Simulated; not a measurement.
## Migration: Mg started in the widest void in diamond, 65 atoms, charge 0

All numbers below come from an electronic-structure code, DFT, PBEsol, PAW, plane waves.

Command:

```sh
dft run in.yaml --threads 8 --pin off --max-ram 118750MiB --runs-dir r --events-out ev --progress --plain --backend cuda --devices 0,
```

The input less its lattice and atoms:

```yaml
crystal:
  symmetry: { detect: false }
kpoints:
  mp_grid: { grid: [1, 1, 1], shift: [0.25, 0.25, 0.25] }
hamiltonian:
  xc: pbesol
scf:
  occupations: { method: fermi_dirac, width: 0.01 }
neb:
  images: 5
  f_tol: 0.06
  max_iterations: 90
  relax_end_points: true
```

First end, relaxed:

```xyz
65
Lattice="7.1076 0.0000 0.0000 0.0000 7.1076 0.0000 0.0000 0.0000 7.1076" Properties=species:S:1:pos:R:3 pbc="T T T"
C     0.0096    0.0048    0.0128
C     7.0969    0.0064    3.5597
C     0.0024    3.5588    0.0063
C     7.0443    3.5770    3.6140
C     3.5652    7.0654    7.0835
C     3.5648    7.0793    3.5665
C     3.6017    3.5135    7.0711
C     3.6013    3.6087    3.6291
C     0.9082    0.9057    0.9017
C     0.8729    0.8690    4.4766
C     0.8126    4.5167    0.8844
C     0.8772    4.4546    4.4767
C     4.5386    0.7947    0.8314
C     4.4502    0.8826    4.4408
C     4.4329    4.4255    0.8965
C     4.4623    4.4592    4.4714
C     1.8147    1.7369    7.0760
C     1.7236    1.7230    3.6361
C     1.7711    5.3223    0.0062
C     1.7563    5.3881    3.6097
C     5.3708    1.7614    7.0808
C     5.3537    1.7660    3.5664
C     5.3278    5.3206    0.0115
C     5.3209    5.3397    3.5595
C     2.9047    2.4445    0.6453
C     2.6718    2.6613    4.4992
C     2.6660    6.2072    0.8804
C     2.6625    6.2250    4.4755
C     6.2284    2.6675    0.8803
C     6.2135    2.6708    4.4805
C     6.2107    6.2340    0.8971
C     6.2180    6.2216    4.4495
C     1.7697    7.0907    1.7761
C     1.7807    7.0892    5.3405
C     1.4382    3.8643    1.9599
C     1.7728    3.5562    5.3580
C     5.3568    7.0775    1.7729
C     5.3372    7.1008    5.3339
C     5.3473    3.5589    1.7754
C     5.3483    3.5477    5.3361
C     2.6903    0.7842    2.6613
C     2.6646    0.8479    6.1967
C     2.5844    4.5807    2.7084
C     2.6709    4.4253    6.2428
C     6.2269    0.8880    2.6688
C     6.2467    0.8862    6.2179
C     6.1973    4.4695    2.6806
C     6.2198    4.4383    6.2324
C     7.0966    1.7949    1.7791
C     0.0084    1.7799    5.3510
C     7.0584    5.3806    1.7703
C     7.1017    5.3350    5.3524
C     3.7115    1.6235    1.5994
C     3.5698    1.7606    5.3341
C     3.5335    5.3340    1.7766
C     3.5499    5.3219    5.3494
C     0.7322    2.7640    2.7025
C     0.9082    2.6652    6.2443
C     0.8648    6.2427    2.6786
C     0.8956    6.2191    6.2337
C     4.5415    2.6466    2.6640
C     4.4866    2.6653    6.1929
C     4.4454    6.2092    2.6675
C     4.4485    6.1965    6.2176
Mg    2.6113    2.6981    2.4049
```

The last end differs by the jump below and was relaxed too.

Atom 65 (Mg) jumps. The converged band:

```csv
image,path length (Å),energy (eV),x of the mover (Å),y (Å),z (Å)
0,0.00,0.000,2.611,2.698,2.405
1,0.53,0.047,2.623,2.513,2.471
2,1.06,0.003,2.712,2.394,2.629
3,1.58,0.175,2.757,2.409,2.839
4,2.11,0.659,3.037,2.121,3.102
5,2.61,0.211,3.322,1.850,3.330
6,3.11,0.087,3.504,1.725,3.279
```

Highest image (4):

```xyz
65
Lattice="7.1076 0.0000 0.0000 0.0000 7.1076 0.0000 0.0000 0.0000 7.1076" Properties=species:S:1:pos:R:3 pbc="T T T"
C     7.1006    7.1023    7.0978
C     7.0469    7.0510    3.5684
C     0.0352    3.5479    0.0014
C     0.0151    3.5294    3.5624
C     3.5624    0.0181    7.1049
C     3.4726    7.0473    3.5737
C     3.5732    3.5957    7.0952
C     3.6487    3.7323    3.6423
C     0.8847    0.8721    0.8699
C     0.7892    0.8117    4.5218
C     0.9150    4.4192    0.9141
C     0.8922    4.4334    4.4568
C     4.5138    0.8964    0.8283
C     4.4107    0.9156    4.4208
C     4.4638    4.4718    0.8828
C     4.5042    4.5185    4.4870
C     1.7980    1.7736    0.0061
C     1.4424    1.4307    3.4558
C     1.7901    5.3299    0.0262
C     1.7615    5.3128    3.5684
C     5.3869    1.7770    7.0728
C     5.3613    1.7921    3.5321
C     5.3409    5.3502    7.1027
C     5.3441    5.3545    3.5572
C     2.7350    2.6815    0.8509
C     2.7851    2.8816    4.6741
C     2.6703    6.2182    0.8803
C     2.6551    6.1912    4.4881
C     6.2572    2.6680    0.8580
C     6.2361    2.6656    4.4555
C     6.2260    6.2140    0.8953
C     6.1918    6.2129    4.4488
C     1.7071    7.0082    1.7106
C     1.7619    7.0905    5.3614
C     1.8111    3.5118    1.8080
C     1.7874    3.6118    5.3943
C     5.3247    7.1053    1.7710
C     5.3128    0.0191    5.3154
C     5.4181    3.6118    1.7394
C     5.3629    3.5678    5.3432
C     2.3175    0.5438    2.7999
C     2.6688    0.9032    6.2229
C     2.6864    4.4679    2.6938
C     2.6756    4.4922    6.2600
C     6.2088    0.8695    2.6593
C     6.2291    0.8982    6.2053
C     6.2494    4.4534    2.6709
C     6.2440    4.4487    6.2317
C     7.0873    1.7584    1.7423
C     7.1044    1.7723    5.3532
C     7.1048    5.2984    1.7824
C     7.1052    5.3303    5.3347
C     3.7900    1.9004    1.5351
C     3.5720    1.8337    5.3724
C     3.5581    5.3427    1.7732
C     3.5591    5.3564    5.3715
C     0.8418    2.5820    2.6632
C     0.9153    2.6683    6.2315
C     0.8372    6.1550    2.6549
C     0.8905    6.2058    6.2429
C     4.6344    2.7548    2.5808
C     4.4904    2.6817    6.2378
C     4.4232    6.2319    2.6668
C     4.4452    6.2490    6.2248
Mg    3.0366    2.1212    3.1020
```

**Question.** What are the barriers forward and back?

**Answer.** 0.659 eV forward and 0.572 eV back, at the single k point (¼, ¼, ¼) without its symmetry partners. The two differ because the ends are different sites or relaxed into different distortions; from the lower end the barrier is the larger one. The one k point singles out an axis, so the ends can be distorted along it and jumps that symmetry makes equal can differ. The highest image climbed; that it is a first-order saddle isn't proved.

Time: 60 s of wall time on one NVIDIA GB300 with 8 processor threads, on a host shared with other runs; peak host memory 1.9 GiB.
